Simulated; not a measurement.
Computed with DFT PBE, scalar-relativistic, plane waves, PAW. Cutoff 420 eV, Γ-centred meshes of about 0.25 Å⁻¹ or finer for metals and 0.3 Å⁻¹ for insulators (2π included), Gaussian smearing. No spin polarisation.

Relaxed forms of Ga₂SeS₃:

Cell 1.

```
Ga Se S
1.0
     3.56871    0.00000    0.00000
    -1.78436    3.09060    0.00000
     0.00000    0.00000   14.77031
Ga Se S
2 1 3
Direct
  0.33333 0.66667 0.11695
  0.33333 0.66667 0.28411
  0.00000 0.00000 0.63348
  0.00000 0.00000 0.77182
  0.66667 0.33333 0.04196
  0.66667 0.33333 0.35968
```

Cell 2.

```
Ga Se S
1.0
     3.71637    0.00000    0.00000
    -0.00017    6.25947    0.00000
    -0.25389   -0.10832   14.36579
Ga Se S
4 2 6
Direct
  0.97901 0.33344 0.11337
  0.47916 0.83429 0.11352
  0.99072 0.33636 0.28558
  0.49081 0.83723 0.28558
  0.02520 0.91201 0.63076
  0.52516 0.55962 0.63667
  0.03443 0.91719 0.77277
  0.53576 0.58504 0.77831
  0.47394 0.16840 0.03938
  0.97408 0.66852 0.03977
  0.49583 0.17399 0.36028
  0.99588 0.67391 0.36001
```

Task: How do gap and energy differ between these forms?

Result: Gaps on the mesh: 0.78 eV for cell 2, none for cell 1. Lowest in energy is cell 2; cell 1 lies 46 meV/atom higher. The lowest form also has the widest gap. Counting S atoms around Ga and Se (those within 1.25 times the shortest such distance or 1.15 times the sum of covalent radii): cell 1 (P3m1, 27.2 Å³/atom) has Ga 3, Se 1; cell 2 (P1, 27.8 Å³/atom) has Ga 3, Se 1.

Gaps are read on each cell's k mesh and can be smaller between its points; Kohn–Sham gaps at this level usually fall short of measured ones, and a small gap can close altogether. No dispersion correction is applied, so the spacing and binding between layers, chains or molecules are poorly described (P3m1, P1), and this can change margins and order among such cells. With atoms moved at random, cell 1 (by 46 meV/atom) fell into a lower structure and cell 2 came back. Some structure types and database cells were kept out of the candidates from the start, so a known form may be missing.

Wall times, where recorded: PBE cell relaxation (2 runs, 6 to 12 atoms), 1.7 to 2.4 min each on 1 to 4 threads; PBE phonon run, 12 min on 3 threads. They ran on Intel Xeon Platinum 8259CL (Skylake/Cascade Lake). Launch command of the longest: `dft run input.yaml --threads 3 --pin off --max-ram 7680MiB --backend cpu --events-out ev --progress --plain --runs-dir out`. This isn't a like-for-like benchmark. The hosts were shared, and the program was a development build.
